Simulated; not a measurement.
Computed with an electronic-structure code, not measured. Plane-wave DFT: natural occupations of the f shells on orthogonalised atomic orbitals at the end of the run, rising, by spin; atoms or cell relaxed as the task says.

```
cell
1.0
     3.9842    6.9009    0.0000
     7.9685    0.0000    0.0000
     3.9842    2.3003   -7.1690
K Yb S
4 4 7
Direct
  0.5000 0.5000 0.5000
  0.4981 0.0000 0.5005
  0.0012 0.5081 0.4941
  0.0005 0.9990 0.4971
  0.0000 0.0000 0.0000
  0.9968 0.5039 0.9997
  0.4996 0.0020 0.9975
  0.5009 0.4923 0.0016
  0.2682 0.7678 0.2111
  0.7677 0.2683 0.2112
  0.7600 0.7600 0.2052
  0.7399 0.7401 0.7949
  0.7319 0.2324 0.7886
  0.2323 0.7321 0.7887
  0.2400 0.2400 0.7948
```

Starting moments (μB): Yb number 2 0.73, Yb number 3 0.73; others 0.

cell charge: 0 e
spin: collinear
scf start: searched state
lower state search: off
functional: PBEsol
wave cutoff: 420 eV
k mesh: 3, 3, 3
k shift: 0, 0, 0 mesh steps
gaussian smearing: 0.05 eV
task: relax atoms

| hubbard element | hubbard shell | hubbard u eff (eV) |
| --- | --- | --- |
| Yb | f | 3 |

**Question.** How are the f shells occupied at the end?

**Answer.** 

| shell atom | shell element | shell spin | shell occupation 1 (e) | shell occupation 2 (e) | shell occupation 3 (e) | shell occupation 4 (e) | shell occupation 5 (e) | shell occupation 6 (e) | shell occupation 7 (e) |
| --- | --- | --- | --- | --- | --- | --- | --- | --- | --- |
| 5 | Yb | up | 1 | 1 | 1 | 1 | 1 | 1 | 1 |
| 5 | Yb | down | 0.47 | 1 | 1 | 1 | 1 | 1 | 1 |
| 6 | Yb | up | 1 | 1 | 1 | 1 | 1 | 1 | 1 |
| 6 | Yb | down | 0.6 | 1 | 1 | 1 | 1 | 1 | 1 |
| 7 | Yb | up | 1 | 1 | 1 | 1 | 1 | 1 | 1 |
| 7 | Yb | down | 0.6 | 1 | 1 | 1 | 1 | 1 | 1 |
| 8 | Yb | up | 1 | 1 | 1 | 1 | 1 | 1 | 1 |
| 8 | Yb | down | 0.61 | 1 | 1 | 1 | 1 | 1 | 1 |

Caveats: bands were filled unevenly over the k points at some point of the run; open f or d shells may hold a state above the lowest; the supercell is small; state may not be the lowest.

Wall-clock times: PBEsol+U single point (16 atoms), 12 s; PBEsol+U cell relaxation (4 atoms), 39 s; PBEsol+U relaxation (15 atoms), 18 min. They ran on 8 threads of Arm Neoverse V1. Launch command: `dft run input.yaml --threads 8 --pin off --max-ram 14336MiB --backend cpu --events-out ev --progress --plain --runs-dir out`. Each time covers all that its run computed. The hosts were shared with other jobs. The program was a development build.
